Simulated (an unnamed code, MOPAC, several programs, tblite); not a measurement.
# MoTe2 (bilayer, stacking AA) from semi-empirical methods to plane-wave DFT

A MoTe2 bilayer, stacking AA, relaxed with r2SCAN+rVV10 in the unnamed code, was computed with several methods. In-plane lattice: a = 3.538 Å, b = 3.538 Å, γ = 120.0°; thickness between the outer nuclei 11.43 Å. Mo is surrounded by 6 Te at 2.72 Å; Te is surrounded by 3 Mo at 2.72 Å. Computed, not measured; no magnetism was allowed, and whether the structure is a known phase isn't checked.

```yaml
crystal:
  lattice:
    - [3.53828, 0.00000, 0.00000]
    - [-1.76914, 3.06424, 0.00000]
    - [0.00000, 0.00000, 45.53437]
  atoms:
    - { symbol: Mo, position: [0.33333, 0.66667, 0.22135] }
    - { symbol: Te, position: [0.66667, 0.33333, 0.26080] }
    - { symbol: Te, position: [0.66667, 0.33333, 0.18194] }
    - { symbol: Mo, position: [0.33333, 0.66667, 0.39357] }
    - { symbol: Te, position: [0.66667, 0.33333, 0.43298] }
    - { symbol: Te, position: [0.66667, 0.33333, 0.35412] }
```
Periodic in the plane only; c spans the vacuum.

Gaps and times are for a single point on this cell. Times are rough, from shared hosts (Arm Neoverse V1), and each method has its own mesh and cell size. PM7 (MOPAC) and PM6 (MOPAC): levels, charges or heat of formation failed a check of plausibility, so no values are given. PM6 (MOPAC), PM7 (MOPAC), GFN1-xTB (tblite), GFN2-xTB (tblite) treat a cluster of cells at its zone centre, which samples few k points: where these miss a band edge, the gap comes out too large for that reason alone. Gaps from k meshes are read at a limited set of points (mesh, symmetry points, PBE's band edges), so each method's own least gap may be somewhat smaller. xTB and the PM methods were fitted mostly to molecules, and can miss a solid's gap by electronvolts. d marks a direct gap, i an indirect one (no mark: not told apart), a dash a value that wasn't computed or didn't pass its checks.

```tsv
method	kind	gap (eV)	atoms computed	processor time
GFN1-xTB (tblite)	tight binding	0.86	54	–
GFN2-xTB (tblite)	tight binding	0.84	54	–
PM7 (MOPAC)	semi-empirical	–	54	–
light PBE (260 eV, its own mesh)	light plane-wave	1.07 d	6	17 s
PM6 (MOPAC)	semi-empirical	–	54	–
PBE	semilocal	1.08 d	6	84 s
r2SCAN	semilocal	1.15 d	6	2.9 min
```

Against r2SCAN (1.15 eV) the nearest gap at the points sampled is that of PBE (-0.08 eV) and the farthest that of GFN2-xTB (tblite) (-0.31 eV). r2SCAN is only a yardstick of convenience: semilocal gaps usually lie below measured ones, which GLLB-SC and hybrids aim to mend.

Runs without a result: GLLB-SC (GPAW) (single point, out of time).

Spin-orbit coupling is left out, which matters wherever the heavy atoms make up the band edges.
